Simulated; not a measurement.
# (10,0) C nanotube: bands under strain

Wanted: the relaxed geometry and the bands of the (10,0) C nanotube.

Program: an electronic-structure code. Level of theory: DFT PBE, plane waves, PAW; relaxation of a wire's period, in the first sound run; inputs show where later runs differ. Results are calculated unless marked as measured.

## Step 1: Set-up

The cell holds 40 atoms: 40 C. Its edges and angles: a = 14.629 Å, b = 14.629 Å, c = 4.260 Å, α = 90.0°, β = 90.0°, γ = 90.0°. Vacuum lies along a and b. The structure's axis is c.

## Step 2: Relaxation of atoms and period

Band widths follow the bond lengths, so the wire is relaxed first. The atoms and the third cell vector are free; the box across stays fixed as vacuum. A Fermi-Dirac smearing is set since the result may be a metal. The pressure printed is a third of the stress's trace over the whole box, vacuum included; only the stress along the axis is relaxed.

Contents of input.yaml:

```yaml
crystal:
  lattice:
    - [14.629, 0.0, 0.0]
    - [0.0, 14.629, 0.0]
    - [0.0, 0.0, 4.26]
  atoms:
    - { symbol: C, position: [0.232415066, 0.499995568, 0.0] }
    - { symbol: C, position: [0.283518394, 0.65727544, 0.0] }
    - { symbol: C, position: [0.283518394, 0.342715695, 0.0] }
    - { symbol: C, position: [0.417308645, 0.754479747, 0.0] }
    - { symbol: C, position: [0.417308645, 0.245511388, 0.0] }
    - { symbol: C, position: [0.58268249, 0.754479747, 0.0] }
    - { symbol: C, position: [0.58268249, 0.245511388, 0.0] }
    - { symbol: C, position: [0.716472741, 0.65727544, 0.0] }
    - { symbol: C, position: [0.716472741, 0.342715695, 0.0] }
    - { symbol: C, position: [0.767576069, 0.499995568, 0.0] }
    - { symbol: C, position: [0.232415066, 0.499995568, 0.333333333] }
    - { symbol: C, position: [0.283518394, 0.65727544, 0.333333333] }
    - { symbol: C, position: [0.283518394, 0.342715695, 0.333333333] }
    - { symbol: C, position: [0.417308645, 0.754479747, 0.333333333] }
    - { symbol: C, position: [0.417308645, 0.245511388, 0.333333333] }
    - { symbol: C, position: [0.58268249, 0.754479747, 0.333333333] }
    - { symbol: C, position: [0.58268249, 0.245511388, 0.333333333] }
    - { symbol: C, position: [0.716472741, 0.65727544, 0.333333333] }
    - { symbol: C, position: [0.716472741, 0.342715695, 0.333333333] }
    - { symbol: C, position: [0.767576069, 0.499995568, 0.333333333] }
    - { symbol: C, position: [0.245511388, 0.58268249, 0.5] }
    - { symbol: C, position: [0.245511388, 0.417308645, 0.5] }
    - { symbol: C, position: [0.342715695, 0.716472741, 0.5] }
    - { symbol: C, position: [0.342715695, 0.283518394, 0.5] }
    - { symbol: C, position: [0.499995568, 0.767576069, 0.5] }
    - { symbol: C, position: [0.499995568, 0.232415066, 0.5] }
    - { symbol: C, position: [0.65727544, 0.716472741, 0.5] }
    - { symbol: C, position: [0.65727544, 0.283518394, 0.5] }
    - { symbol: C, position: [0.754479747, 0.58268249, 0.5] }
    - { symbol: C, position: [0.754479747, 0.417308645, 0.5] }
    - { symbol: C, position: [0.245511388, 0.58268249, 0.833333333] }
    - { symbol: C, position: [0.245511388, 0.417308645, 0.833333333] }
    - { symbol: C, position: [0.342715695, 0.716472741, 0.833333333] }
    - { symbol: C, position: [0.342715695, 0.283518394, 0.833333333] }
    - { symbol: C, position: [0.499995568, 0.767576069, 0.833333333] }
    - { symbol: C, position: [0.499995568, 0.232415066, 0.833333333] }
    - { symbol: C, position: [0.65727544, 0.716472741, 0.833333333] }
    - { symbol: C, position: [0.65727544, 0.283518394, 0.833333333] }
    - { symbol: C, position: [0.754479747, 0.58268249, 0.833333333] }
    - { symbol: C, position: [0.754479747, 0.417308645, 0.833333333] }
kpoints:
  mp_grid: { grid: [1, 1, 19] }
scf:
  occupations: { method: fermi_dirac, width: 0.05 }
hamiltonian:
  xc: pbe
relax:
  cell: { fix: [a, b, alpha, beta, gamma] }
  max_steps: 45
  f_tol: 0.03
```

Run with:

```console
$ dft run input.yaml --threads 4 --pin off --max-ram 16384MiB --backend cpu --events-out ev --progress --plain --runs-dir out
```

Numbers of over 12 decimals in the logs are rounded to 6 here.

What it wrote:

```text
Engine: dft, aarch64-unknown-linux-gnu
Pseudopotentials: kind: paw
Pseudopotential: C, paw, valence charge 4, recommended cutoff 420 eV (normal), C.paw
Functional definition: PBE
  parameter kappa = 0.804
  parameter beta = 0.066725
  exchange = pbe_x(kappa = kappa, mu = beta*pi^2/3)
  correlation = pbe_c(beta = beta)
Crystal: 40 atoms, lattice volume = 911.673 Å³
Basis set: ecut = 420 eV, 17859 PW (Γ), exchange–correlation on 200×200×60 points (8 copies of the dense FFT grid, shifted against one another)
Bands: 120, of which v1, the nominal top of the filled ones, is band 80 counted from 1 (79 counted from 0)
Symmetry: 16 space group operations
Space group: P42/mmc (ITA 131), of the structure as read, at distance tolerance 9.7e-5 Å
k-points: 10 of 19
Non-local potential: C, projectors of the file, l = 0: 2, l = 1: 2, l = 2: 1
PAW form: soft (Blöchl's): semilocal exchange-correlation on the pseudo side does not see the compensation charge
PAW one-centre angular grid: C, 110 points (default); XC on 64 Gauss nodes
Initial density: superposition of atomic densities (neutral atoms: chi_scale 0, normalization atom), corrected by the library's trained network
Initial wavefunctions: pseudopotential atomic-orbital guess
Functional: x = pbe(κ = 0.804, μ = 0.219515), c = pbe(β = 0.066725)
SCF iter   1: F=—  HF=-10032.445977 eV  |F-HF|=—  |Δ(HF+E_count)|=         —  Δρ=2.64e-3  dr2=6.81e-2  ethr=1.77e-3  ⟨swp⟩=12.8  Hψ=8253  notcnv=0  defer=175
preconditioner: auto → Resta (q_TF=auto, 2.041 Å⁻¹)  ε∞=2.2  [insulator: Δε(μ)=0.907 eV  Ē_g=14.351 eV  σ=0.050 eV  W_gap=1.00  n_scr=142 (ndim 8)  ℏωp=15.6 eV  f_vac=0.583  D(μ)=0.00/eV (n_scr^D=0)  ε∞_Penn≈2.2  vacuum switching on, ρ_ref=1.5e-2 e/Å³]
SCF iter   2: F=—  HF=-10032.462216 eV  |F-HF|=—  |Δ(HF+E_count)|=   1.62e-2  Δρ=1.35e-3  dr2=1.08e-2  ethr=4.26e-5  ⟨swp⟩=2.1  Hψ=1868  notcnv=0  defer=272
SCF iter   3: F=—  HF=-10032.469378 eV  |F-HF|=—  |Δ(HF+E_count)|=   7.16e-3  Δρ=3.87e-4  dr2=1.04e-3  ethr=6.73e-6  ⟨swp⟩=2.4  Hψ=1345  notcnv=0  defer=272
SCF iter   4: F=—  HF=-10032.473013 eV  |F-HF|=—  |Δ(HF+E_count)|=   3.64e-3  Δρ=6.64e-5  dr2=2.82e-5  ethr=6.51e-7  ⟨swp⟩=2.7  Hψ=1741  notcnv=0  defer=272
SCF iter   5: F=—  HF=-10032.471975 eV  |F-HF|=—  |Δ(HF+E_count)|=   1.04e-3  Δρ=2.53e-5  dr2=1.02e-5  ethr=1.76e-8  ⟨swp⟩=2.0  Hψ=1789  notcnv=0  defer=279
SCF iter   6: F=—  HF=-10032.471972 eV  |F-HF|=—  |Δ(HF+E_count)|=   2.67e-6  Δρ=8.43e-6  dr2=5.72e-7  ethr=6.38e-9  ⟨swp⟩=2.0  Hψ=1488  notcnv=0  defer=279
SCF iter   7: F=-10032.471972 eV  HF=-10032.471972 eV  |F-HF|=1.27e-7  |Δ(HF+E_count)|=   2.94e-7  Δρ=2.28e-6  dr2=3.24e-8  ethr=6.25e-11  ⟨swp⟩=5.0  Hψ=4057  notcnv=0
SCF 1 converged in 7 iterations: F = -10032.471972 eV  dr2 = 3.24e-8
  greatest PAW one-centre occupation: 0.675 electrons in one spin orbital (limit 2), on the C atom at site 35 (counted from 0), in its partial waves of l = 0
relax step   1: F+E_penalty+E_count = -10032.47197201 eV  Δ(F+E_penalty+E_count) = +0.000e0 eV  max|allowed force component| = 2.160e-1 eV/Å  Δτ_max = 0.0000 Å  P = +2.199 GPa  Ω = 911.673 Å³  fix = [a, b, alpha, beta, gamma]  reactions: a +2.384, b +2.384 GPa  (7 SCF iters, dr2 threshold 1.00e-7 eV, accepted)
Crystal: 40 atoms, lattice volume = 913.088 Å³
Basis set: ecut = 420 eV, 17891 PW (Γ), exchange–correlation on 200×200×60 points (8 copies of the dense FFT grid, shifted against one another)
Initial density: handed on by an earlier stage of this run
Initial wavefunctions: those handed on with the density
iter 1 solved again at ethr=2.63e-4 eV; its pass at ethr=3.10e-3 eV (dr2=4.22e-1 eV) is discarded
SCF iter   1: F=—  HF=-10032.739203 eV  |F-HF|=—  |Δ(HF+E_count)|=         —  Δρ=7.23e-3  dr2=4.14e-1  ethr=2.63e-4  ⟨swp⟩=6.4  Hψ=5363  notcnv=0  defer=6
preconditioner: auto → Resta (q_TF=auto, 2.041 Å⁻¹)  ε∞=2.2  [insulator: Δε(μ)=0.817 eV  Ē_g=14.155 eV  σ=0.050 eV  W_gap=1.00  n_scr=142 (ndim 8)  ℏωp=15.5 eV  f_vac=0.581  D(μ)=0.00/eV (n_scr^D=0)  ε∞_Penn≈2.2  vacuum switching on, ρ_ref=1.5e-2 e/Å³]
SCF iter   2: F=—  HF=-10032.624102 eV  |F-HF|=—  |Δ(HF+E_count)|=   1.15e-1  Δρ=2.73e-3  dr2=2.99e-2  ethr=2.59e-4  ⟨swp⟩=4.3  Hψ=2289  notcnv=0  defer=18
SCF iter   3: F=—  HF=-10032.617962 eV  |F-HF|=—  |Δ(HF+E_count)|=   6.14e-3  Δρ=9.13e-4  dr2=4.25e-3  ethr=1.87e-5  ⟨swp⟩=2.5  Hψ=1701  notcnv=0  defer=19
SCF iter   4: F=—  HF=-10032.617118 eV  |F-HF|=—  |Δ(HF+E_count)|=   8.45e-4  Δρ=5.89e-5  dr2=2.74e-5  ethr=2.66e-6  ⟨swp⟩=2.2  Hψ=1619  notcnv=0  defer=20
SCF iter   5: F=—  HF=-10032.616434 eV  |F-HF|=—  |Δ(HF+E_count)|=   6.83e-4  Δρ=9.44e-6  dr2=7.36e-7  ethr=2.50e-9  ⟨swp⟩=5.0  Hψ=4261  notcnv=0
SCF iter   6: F=-10032.616434 eV  HF=-10032.616434 eV  |F-HF|=1.66e-7  |Δ(HF+E_count)|=   3.40e-9  Δρ=3.92e-6  dr2=2.00e-7  ethr=4.60e-10  ⟨swp⟩=2.0  Hψ=3752  notcnv=0
SCF 2 converged in 6 iterations: F = -10032.616434 eV  dr2 = 2.00e-7
  greatest PAW one-centre occupation: 0.672 electrons in one spin orbital (limit 2), on the C atom at site 35 (counted from 0), in its partial waves of l = 0
relax step   2: F+E_penalty+E_count = -10032.61643422 eV  Δ(F+E_penalty+E_count) = -1.445e-1 eV  max|allowed force component| = 1.448e-1 eV/Å  Δτ_max = 0.0302 Å  P = +0.700 GPa  Ω = 913.088 Å³  energy of the carried Pulay correction = -1.844e-3 eV  fix = [a, b, alpha, beta, gamma]  reactions: a +0.722, b +0.722 GPa  (6 SCF iters, dr2 threshold 4.00e-6 eV, accepted)
Crystal: 40 atoms, lattice volume = 914.286 Å³
iter 1 solved again at ethr=3.98e-5 eV; its pass at ethr=3.10e-3 eV (dr2=6.37e-2 eV) is discarded
SCF iter   1: F=—  HF=-10032.654146 eV  |F-HF|=—  |Δ(HF+E_count)|=         —  Δρ=2.90e-3  dr2=6.76e-2  ethr=3.98e-5  ⟨swp⟩=3.9  Hψ=4506  notcnv=0  defer=1
preconditioner: auto → Resta (q_TF=auto, 2.040 Å⁻¹)  ε∞=2.2  [insulator: Δε(μ)=0.773 eV  Ē_g=14.151 eV  σ=0.050 eV  W_gap=1.00  n_scr=142 (ndim 8)  ℏωp=15.5 eV  f_vac=0.579  D(μ)=0.00/eV (n_scr^D=0)  ε∞_Penn≈2.2  vacuum switching on, ρ_ref=1.5e-2 e/Å³]
SCF iter   2: F=—  HF=-10032.634964 eV  |F-HF|=—  |Δ(HF+E_count)|=   1.92e-2  Δρ=1.10e-3  dr2=5.05e-3  ethr=3.98e-5  ⟨swp⟩=2.3  Hψ=1996  notcnv=0  defer=5
SCF iter   3: F=—  HF=-10032.633847 eV  |F-HF|=—  |Δ(HF+E_count)|=   1.12e-3  Δρ=3.56e-4  dr2=6.60e-4  ethr=3.16e-6  ⟨swp⟩=3.0  Hψ=1891  notcnv=0  defer=4
SCF iter   4: F=—  HF=-10032.633189 eV  |F-HF|=—  |Δ(HF+E_count)|=   6.57e-4  Δρ=2.28e-5  dr2=4.99e-6  ethr=4.12e-7  ⟨swp⟩=2.1  Hψ=1579  notcnv=0  defer=4
[...]
SCF iter   2: F=—  HF=-10032.636647 eV  |F-HF|=—  |Δ(HF+E_count)|=   5.07e-4  Δρ=6.50e-6  dr2=4.81e-8  ethr=1.34e-10  ⟨swp⟩=3.4  Hψ=3009  notcnv=0  defer=15
SCF iter   3: F=—  HF=-10032.636660 eV  |F-HF|=—  |Δ(HF+E_count)|=   1.32e-5  Δρ=1.19e-6  dr2=8.60e-9  ethr=3.01e-11  ⟨swp⟩=3.0  Hψ=2110  notcnv=0  defer=15
SCF iter   4: F=—  HF=-10032.636661 eV  |F-HF|=—  |Δ(HF+E_count)|=   8.49e-7  Δρ=2.56e-7  dr2=5.22e-10  ethr=5.38e-12  ⟨swp⟩=2.3  Hψ=1541  notcnv=0  defer=15
SCF iter   5: F=-10032.636661 eV  HF=-10032.636661 eV  |F-HF|=3.53e-9  |Δ(HF+E_count)|=   3.41e-9  Δρ=1.03e-7  dr2=3.89e-11  ethr=1.00e-12  ⟨swp⟩=4.0  Hψ=3551  notcnv=0
SCF 5 converged in 5 iterations: F = -10032.636661 eV  dr2 = 3.89e-11
relax step   5: F+E_penalty+E_count = -10032.63666061 eV  Δ(F+E_penalty+E_count) = -3.014e-3 eV  max|allowed force component| = 9.809e-4 eV/Å  Δτ_max = 0.0000 Å  P = -0.002 GPa  Ω = 914.321 Å³  fix = [a, b, alpha, beta, gamma]  reactions: a -0.001, b -0.001 GPa  stress off target by 4.36e-3 GPa on what of the cell is left free  SCF on the basis re-selected at this cell (its energy is not comparable with the rows above)  (5 SCF iters)
basis re-selected at this cell: Δ(F+E_penalty+E_count) = -3.014e-3 eV, ΔP = +0.007 GPa vs the last step (what re-selecting the basis moved, of the pressure what is left beyond the Pulay correction that the steps carried, after the strain that the cell walked since its last selection, with what the two solves' SCF thresholds leave and, on support functions, any second-order correction that the steps lacked; it is no m [...]
SCF converged after 5 iterations
Free energy (F): -10032.636661 eV
Harris-Foulkes:  -10032.636661 eV  (|F-HF|=3.53e-9)
Internal energy: -10032.636569 eV  (E = F + TS)
E sigma→0 (E₀):  -10032.636615 eV
Entropy (-TS):   -0.000092 eV (-0.002 meV/atom)
Fermi energy:    0.097168 eV
--- Per-component energies (eV) ---
  E_band       = -1453.597899
  E_kinetic    = 3628.922767
  E_local      = -31920.110480  (includes V_loc(G=0)·N_el)
  E_nonlocal   = 1090.455710
  E_hartree    = 14195.274555
  E_xc         = -1916.452526
  E_vxc        = -2372.345005  (∫ρ·V_xc dr)
  E_paw        = -3972.895118  (= ΣΔE_a)
  E_vpaw       = -271.070497  (= ΣTr[D̂ρ^β])
  E_aug_tail   = 0.000299  (compensation charges beyond the density's cutoff)
  E_ewald      = 8862.168225
  E_smearing   = -0.000092  (= −TS)
  E_closure    = 0.000000  (closes the sum)
  Σ components = -10032.636661   (vs F -10032.636661, Δ=0.00e0)
--- Forces (eV/Å), atoms counted from 1 ---
  atom   1  C     -0.00006862     0.00000000    -0.00082627
  atom   2  C      0.00001869     0.00016388    -0.00089809
  atom   3  C      0.00001869    -0.00016388    -0.00089809
  atom   4  C     -0.00005911     0.00003666    -0.00098086
  atom   5  C     -0.00005911    -0.00003666    -0.00098086
  atom   6  C      0.00005911     0.00003666    -0.00098086
  atom   7  C      0.00005911    -0.00003666    -0.00098086
  atom   8  C     -0.00001869     0.00016388    -0.00089809
  atom   9  C     -0.00001869    -0.00016388    -0.00089809
  atom  10  C      0.00006862    -0.00000000    -0.00082627
  atom  11  C     -0.00006862     0.00000000     0.00082627
  atom  12  C      0.00001869     0.00016388     0.00089809
  atom  13  C      0.00001869    -0.00016388     0.00089809
  atom  14  C     -0.00005911     0.00003666     0.00098086
  atom  15  C     -0.00005911    -0.00003666     0.00098086
  atom  16  C      0.00005911     0.00003666     0.00098086
  atom  17  C      0.00005911    -0.00003666     0.00098086
  atom  18  C     -0.00001869     0.00016388     0.00089809
  atom  19  C     -0.00001869    -0.00016388     0.00089809
  atom  20  C      0.00006862    -0.00000000     0.00082627
  atom  21  C     -0.00003666     0.00005911    -0.00098086
  atom  22  C     -0.00003666    -0.00005911    -0.00098086
  atom  23  C     -0.00016388    -0.00001869    -0.00089809
  atom  24  C     -0.00016388     0.00001869    -0.00089809
  atom  25  C      0.00000000     0.00006862    -0.00082627
  atom  26  C      0.00000000    -0.00006862    -0.00082627
  atom  27  C      0.00016388    -0.00001869    -0.00089809
  atom  28  C      0.00016388     0.00001869    -0.00089809
  atom  29  C      0.00003666     0.00005911    -0.00098086
  atom  30  C      0.00003666    -0.00005911    -0.00098086
  atom  31  C     -0.00003666     0.00005911     0.00098086
  atom  32  C     -0.00003666    -0.00005911     0.00098086
  atom  33  C     -0.00016388    -0.00001869     0.00089809
  atom  34  C     -0.00016388     0.00001869     0.00089809
  atom  35  C      0.00000000     0.00006862     0.00082627
  atom  36  C      0.00000000    -0.00006862     0.00082627
  atom  37  C      0.00016388    -0.00001869     0.00089809
  atom  38  C      0.00016388     0.00001869     0.00089809
  atom  39  C      0.00003666     0.00005911     0.00098086
  atom  40  C      0.00003666    -0.00005911     0.00098086
  max |Σ_I F_I| component: 1.52e-18 eV/Å
--- Stress (GPa, compression-positive) ---
       -0.000523       0.000000       0.000000
        0.000000      -0.000523       0.000000
        0.000000       0.000000      -0.004358
  P = ⅓ Tr σ = -0.0018 GPa (-0.018 kbar)
--- Relaxed structure (4 steps of the walk, 4 accepted, 1 SCFs on fresh bases) ---
  F+E_penalty+E_count = -10032.63666061 eV   max|allowed force component| = 9.809e-4 eV/Å   (the final SCF, on the basis selected at the relaxed cell)
  cell:  # Å, volume = 914.3207 Å³
    - [14.629, 0.0, 0.0]
    - [0.0, 14.629, 0.0]
    - [0.0, 0.0, 4.272374]
  atoms:
    - { symbol: C, position: [0.229515, 0.5, 0.000245592] }
    - { symbol: C, position: [0.281175, 0.658985, 0.000246588] }
    - { symbol: C, position: [0.281175, 0.341015, 0.000246588] }
    - { symbol: C, position: [0.416416, 0.757246, 0.000248994] }
    - { symbol: C, position: [0.416416, 0.242754, 0.000248994] }
    - { symbol: C, position: [0.583584, 0.757246, 0.000248994] }
    - { symbol: C, position: [0.583584, 0.242754, 0.000248994] }
    - { symbol: C, position: [0.718825, 0.658985, 0.000246588] }
    - { symbol: C, position: [0.718825, 0.341015, 0.000246588] }
    - { symbol: C, position: [0.770485, 0.5, 0.000245592] }
    - { symbol: C, position: [0.229515, 0.5, 0.333088] }
    - { symbol: C, position: [0.281175, 0.658985, 0.333087] }
    - { symbol: C, position: [0.281175, 0.341015, 0.333087] }
    - { symbol: C, position: [0.416416, 0.757246, 0.333084] }
    - { symbol: C, position: [0.416416, 0.242754, 0.333084] }
    - { symbol: C, position: [0.583584, 0.757246, 0.333084] }
    - { symbol: C, position: [0.583584, 0.242754, 0.333084] }
    - { symbol: C, position: [0.718825, 0.658985, 0.333087] }
    - { symbol: C, position: [0.718825, 0.341015, 0.333087] }
    - { symbol: C, position: [0.770485, 0.5, 0.333088] }
    - { symbol: C, position: [0.242754, 0.583584, 0.500249] }
    - { symbol: C, position: [0.242754, 0.416416, 0.500249] }
    - { symbol: C, position: [0.341015, 0.718825, 0.500247] }
    - { symbol: C, position: [0.341015, 0.281175, 0.500247] }
    - { symbol: C, position: [0.5, 0.770485, 0.500246] }
    - { symbol: C, position: [0.5, 0.229515, 0.500246] }
    - { symbol: C, position: [0.658985, 0.718825, 0.500247] }
    - { symbol: C, position: [0.658985, 0.281175, 0.500247] }
    - { symbol: C, position: [0.757246, 0.583584, 0.500249] }
    - { symbol: C, position: [0.757246, 0.416416, 0.500249] }
    - { symbol: C, position: [0.242754, 0.583584, 0.833084] }
    - { symbol: C, position: [0.242754, 0.416416, 0.833084] }
    - { symbol: C, position: [0.341015, 0.718825, 0.833087] }
    - { symbol: C, position: [0.341015, 0.281175, 0.833087] }
    - { symbol: C, position: [0.5, 0.770485, 0.833088] }
    - { symbol: C, position: [0.5, 0.229515, 0.833088] }
    - { symbol: C, position: [0.658985, 0.718825, 0.833087] }
    - { symbol: C, position: [0.658985, 0.281175, 0.833087] }
    - { symbol: C, position: [0.757246, 0.583584, 0.833084] }
    - { symbol: C, position: [0.757246, 0.416416, 0.833084] }
```

It took 94 s on 4 threads of Arm Neoverse V2, shared host; peak memory 3 GiB.

The steps of the relaxation:

| step | energy less that of the first step (eV) | largest force component (eV/Å) | pressure (GPa) | volume (Å³) |
| --- | --- | --- | --- | --- |
| 1 | 0.0000 | 0.2160 | 2.20 | 911.67 |
| 2 | -0.1445 | 0.1448 | 0.70 | 913.09 |
| 3 | -0.1612 | 0.0515 | 0.01 | 914.29 |
| 4 | -0.1617 | 0.0007 | -0.01 | 914.32 |
| 5* | -0.1647 | 0.0010 | 0.00 | 914.32 |

Relaxation steps marked * repeat the geometry before them on a plane-wave basis chosen anew for their cell, so energy and pressure can jump there.

The run keeps the 16 symmetry operations that it works with, so distortions that break them were not tested.

| cell as run | before | after | change |
| --- | --- | --- | --- |
| c (Å) | 4.260 | 4.272 | +0.3 % |

The atoms that moved most (Å, along periodic axes as changes of fractional coordinates times the final cell, across vacuum about the mean position):

| atom | dx | dy | dz | length |
| --- | --- | --- | --- | --- |
| C25 | 0.000 | 0.042 | 0.001 | 0.043 |
| C20 | 0.042 | 0.000 | -0.001 | 0.043 |
| C35 | 0.000 | 0.042 | -0.001 | 0.043 |
| C10 | 0.042 | 0.000 | 0.001 | 0.043 |
| C26 | 0.000 | -0.042 | 0.001 | 0.043 |
| C36 | 0.000 | -0.042 | -0.001 | 0.043 |
| C11 | -0.042 | 0.000 | -0.001 | 0.043 |
| C1 | -0.042 | 0.000 | 0.001 | 0.043 |

The relaxed structure:

```cif
data_structure
_symmetry_space_group_name_H-M 'P 1'
_symmetry_Int_Tables_number 1
_cell_length_a 14.6290
_cell_length_b 14.6290
_cell_length_c 4.2724
_cell_angle_alpha 90.000
_cell_angle_beta 90.000
_cell_angle_gamma 90.000
_cell_volume 914.32
loop_
_atom_site_label
_atom_site_type_symbol
_atom_site_fract_x
_atom_site_fract_y
_atom_site_fract_z
_atom_site_occupancy
C1 C 0.22951 0.50000 0.00025 1
C2 C 0.28118 0.65898 0.00025 1
C3 C 0.28118 0.34102 0.00025 1
C4 C 0.41642 0.75725 0.00025 1
C5 C 0.41642 0.24275 0.00025 1
C6 C 0.58358 0.75725 0.00025 1
C7 C 0.58358 0.24275 0.00025 1
C8 C 0.71882 0.65898 0.00025 1
C9 C 0.71882 0.34102 0.00025 1
C10 C 0.77049 0.50000 0.00025 1
C11 C 0.22951 0.50000 0.33309 1
C12 C 0.28118 0.65898 0.33309 1
C13 C 0.28118 0.34102 0.33309 1
C14 C 0.41642 0.75725 0.33308 1
C15 C 0.41642 0.24275 0.33308 1
C16 C 0.58358 0.75725 0.33308 1
C17 C 0.58358 0.24275 0.33308 1
C18 C 0.71882 0.65898 0.33309 1
C19 C 0.71882 0.34102 0.33309 1
C20 C 0.77049 0.50000 0.33309 1
C21 C 0.24275 0.58358 0.50025 1
C22 C 0.24275 0.41642 0.50025 1
C23 C 0.34102 0.71882 0.50025 1
C24 C 0.34102 0.28118 0.50025 1
C25 C 0.50000 0.77049 0.50025 1
C26 C 0.50000 0.22951 0.50025 1
C27 C 0.65898 0.71882 0.50025 1
C28 C 0.65898 0.28118 0.50025 1
C29 C 0.75725 0.58358 0.50025 1
C30 C 0.75725 0.41642 0.50025 1
C31 C 0.24275 0.58358 0.83308 1
C32 C 0.24275 0.41642 0.83308 1
C33 C 0.34102 0.71882 0.83309 1
C34 C 0.34102 0.28118 0.83309 1
C35 C 0.50000 0.77049 0.83309 1
C36 C 0.50000 0.22951 0.83309 1
C37 C 0.65898 0.71882 0.83309 1
C38 C 0.65898 0.28118 0.83309 1
C39 C 0.75725 0.58358 0.83308 1
C40 C 0.75725 0.41642 0.83308 1
```

This step gave:

| Property | Result |
| --- | --- |
| cell length along the wire | 4.272 Å |

The cell's length comes to 4.272 Å with spin left out.

(Part 1 of 3 ends here.)

[Logs are printed without paths, hosts, clocks, repeated set-up lines and the standing remarks that a program may print on its own settings, such as how far it seeks lower states.]

[Hosts, paths, dates, database ids (printed as entryN), source tags and the programs' standing remarks are cut or masked in the printed files.]
